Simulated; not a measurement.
An input:

```yaml
crystal:
  lattice:
    - [2.320110608, 0.0, 0.0]
    - [0.0, 2.320110608, 0.0]
    - [0.0, 0.0, 2.320110608]
  atoms:
    - { symbol: Ni, position: [0.0, 0.0, 0.0] }
hamiltonian:
  xc: rpbe
  pseudopotentials:
    kind: paw
    paw:
      Ni: "pseudopotentials/Ni.paw"
basis:
  ecutwfc: 420
  fft_grid_basis: typed
kpoints:
  mp_grid: { grid: [22, 22, 22], shift: [0, 0, 0] }
magnetization:
  spin_polarized: false
scf:
  occupations: { method: fermi_dirac, width: 0.1 }
output:
  stress: true
```

Output

```
Engine: dft, aarch64-unknown-linux-gnu
Pseudopotentials: kind: paw
Pseudopotential: Ni, paw, valence charge 18, recommended cutoff 420 eV (normal) 
Functional definition: RPBE
  parameter kappa = 0.804
  parameter beta = 0.06672455060314922
  exchange = rpbe_x(kappa = kappa, mu = beta*pi^2/3)
  correlation = pbe_c(beta = beta)
Crystal: 1 atoms, lattice volume = 12.489 Å³
Basis set: ecut = 420 eV, 251 PW (Γ)
Bands: 13, of which v1, the nominal top of the filled ones, is band 9 counted from 1 (8 counted from 0)
Symmetry: 48 space group operations
Space group: Pm-3m (ITA 221), of the structure as read, at distance tolerance 2.3e-5 Å
k-points: 364 of 10648
Non-local potential: Ni, projectors of the file, l = 0: 3, l = 1: 2, l = 2: 3, l = 3: 1
PAW form: soft (Blöchl's): semilocal exchange-correlation on the pseudo side does not see the compensation charge
PAW frozen core: Ni, regenerated for the run's functional, and the local potential with it (the file was generated under x = pbe(κ = 0.804, μ = 0.2195149727645171), c = pbe(β = 0.06672455060314922))
PAW one-centre angular grid: Ni, 590 points (default); XC on 64 Gauss nodes
Initial density: superposition of atomic densities (neutral atoms: chi_scale 0, normalization atom), corrected by the library's trained network
Initial wavefunctions: pseudopotential atomic-orbital guess
Functional: x = rpbe, c = pbe(β = 0.06672455060314922)
SCF iter   1: F=—  HF=-5844.059602 eV  |F-HF|=—  |Δ(HF+E_count)|=         —  Δρ=7.67e-3  dr2=1.98e-3  ethr=1.77e-3  ⟨swp⟩=5.2  Hψ=24682  notcnv=0
SCF iter   2: F=—  HF=-5844.059350 eV  |F-HF|=—  |Δ(HF+E_count)|=   2.52e-4  Δρ=3.07e-3  dr2=2.86e-4  ethr=1.10e-5  ⟨swp⟩=2.5  Hψ=10757  notcnv=0
SCF iter   3: F=—  HF=-5844.059395 eV  |F-HF|=—  |Δ(HF+E_count)|=   4.50e-5  Δρ=9.12e-4  dr2=3.64e-5  ethr=1.59e-6  ⟨swp⟩=1.0  Hψ=4756  notcnv=0
SCF iter   4: F=—  HF=-5844.059398 eV  |F-HF|=—  |Δ(HF+E_count)|=   3.32e-6  Δρ=6.63e-5  dr2=2.72e-7  ethr=2.02e-7  ⟨swp⟩=1.5  Hψ=5276  notcnv=0
iter 5 did not close the SCF: its close was put off for the readings that it lacked (scf_convergence_deferred on its scf_iter line)
SCF iter   5: F=-5844.059398 eV  HF=-5844.059398 eV  |F-HF|=4.80e-8  |Δ(HF+E_count)|=   1.79e-7  Δρ=2.68e-5  dr2=4.69e-8  ethr=1.51e-9  ⟨swp⟩=2.3  Hψ=7387  notcnv=0
SCF iter   6: F=-5844.059398 eV  HF=-5844.059398 eV  |F-HF|=2.56e-10  |Δ(HF+E_count)|=   8.55e-9  Δρ=2.07e-6  dr2=2.76e-10  ethr=2.61e-10  ⟨swp⟩=3.1  Hψ=17547  notcnv=0
SCF 1 converged in 6 iterations: F = -5844.059398 eV  dr2 = 2.76e-10
SCF converged after 6 iterations
Free energy (F): -5844.059398 eV
Harris-Foulkes:  -5844.059398 eV  (|F-HF|=2.56e-10)
Internal energy: -5843.982318 eV  (E = F + TS)
E sigma→0 (E₀):  -5844.020858 eV
Entropy (-TS):   -0.077081 eV (-77.081 meV/atom)
Fermi energy:    15.294871 eV
--- Per-component energies (eV) ---
  E_band       = -330.370044
  E_kinetic    = 282.456746
  E_local      = -3768.395434  (includes V_loc(G=0)·N_el)
  E_nonlocal   = 639.185341
  E_hartree    = 1577.518173
  E_xc         = -83.872447
  E_vxc        = -107.939469  (∫ρ·V_xc dr)
  E_paw        = -1638.085630  (= ΣΔE_a)
  E_vpaw       = -530.715463  (= ΣTr[D̂ρ^β])
  E_aug_tail   = 0.000567  (compensation charges beyond the density's cutoff)
  E_ewald      = -2852.745289
  E_core_change = -0.044345  (= ΣΔE_core)
  E_smearing   = -0.077081  (= −TS)
  E_closure    = -0.000000  (closes the sum)
  Σ components = -5844.059398   (vs F -5844.059398, Δ=0.00e0)
--- Stress (GPa, compression-positive) ---
        5.777505       0.000000      -0.000000
        0.000000       5.777505       0.000000
        0.000000       0.000000       5.777505
  P = ⅓ Tr σ = 5.7775 GPa (57.775 kbar)
```

Run time: the RPBE equation of state behind this took 2 s of wall time on 2 threads (processor not recorded). The program was a development build.
